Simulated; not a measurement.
Relaxed sheet of CaBrCl (a trial structure of the 1H type), cell area A = 13.631 Å²:

```yaml
crystal:
  lattice:
    - [3.96727, 0.00000, 0.00000]
    - [-1.98363, 3.43576, 0.00000]
    - [0.00000, 0.00000, 32.00000]
  periodic: [true, true, false]
  atoms:
    - { symbol: Ca, position: [0.00000, 0.00000, 0.50236] }
    - { symbol: Cl, position: [0.33333, 0.66667, 0.55156] }
    - { symbol: Br, position: [0.33333, 0.66667, 0.44608] }
```

The calculation used DFT PBE+D3(BJ), scalar-relativistic, plane waves, PAW. Settings: cutoff 420 eV, Γ-centred mesh 9×9×1 on the computed 3-atom cell, Gaussian smearing of 0.02 eV; no spin polarisation. The sheet is isolated along c (Coulomb cut-off).

Under biaxial strain, atoms relaxed, stress positive in compression; ΔE is the free energy at this smearing, of which the stress is the derivative:

```
strain (%)  σxx (N/m)  σyy (N/m)  ΔE (meV/cell) thickness (Å)
        -2      0.938      0.938          15.49          3.413
        +2     -0.799     -0.799          14.00          3.343
```

(1) Which in-plane elastic constants follow from the stresses?

(2) Do the energies agree?

(3) The unstrained thickness between the outer atoms is 3.375 Å. How does it respond?

(4) The gap on the k mesh is 4.077 eV at −2 %, 4.225 eV unstrained and 4.339 eV at +2 %. What is its slope?

Answers

(1) With εxx = εyy = ε the tension along x is (C11 + C12)ε. The central difference gives C11 + C12 = (0.938 − (-0.799))/0.04 = 43.4 N/m and C22 + C12 = 43.4 N/m. The layer modulus for a change of area, (C11 + C22 + 2C12)/4, is 21.7 N/m.

(2) The second difference [ΔE(−ε) + ΔE(+ε)]/(A·ε²) = (15.49 + 14.00) meV/(13.631 Å² × 0.0004) × 16.02 N/m per eV/Å² = 86.6 N/m should equal C11 + C22 + 2C12 = 86.9 N/m; they differ by 0.2 %, so the two routes agree. The stress in compression and in tension differ in size because of the third-order constants.

(3) d ln t/dε = (3.343 − 3.413)/(3.375 × 0.04) = -0.52: the sheet thins as it is stretched, as its bonds turn towards the plane.

(4) On the stretched side 57 meV a percent, on the compressed side 74 meV a percent.

Wall times with 3 atoms in the input, where recorded: PBE+D3(BJ) relaxation (5 runs), 21 to 24 s each; PBE+D3(BJ) cell relaxation, 32 s. They ran on one thread (processor not recorded). This isn't a like-for-like benchmark. The program was a development build.
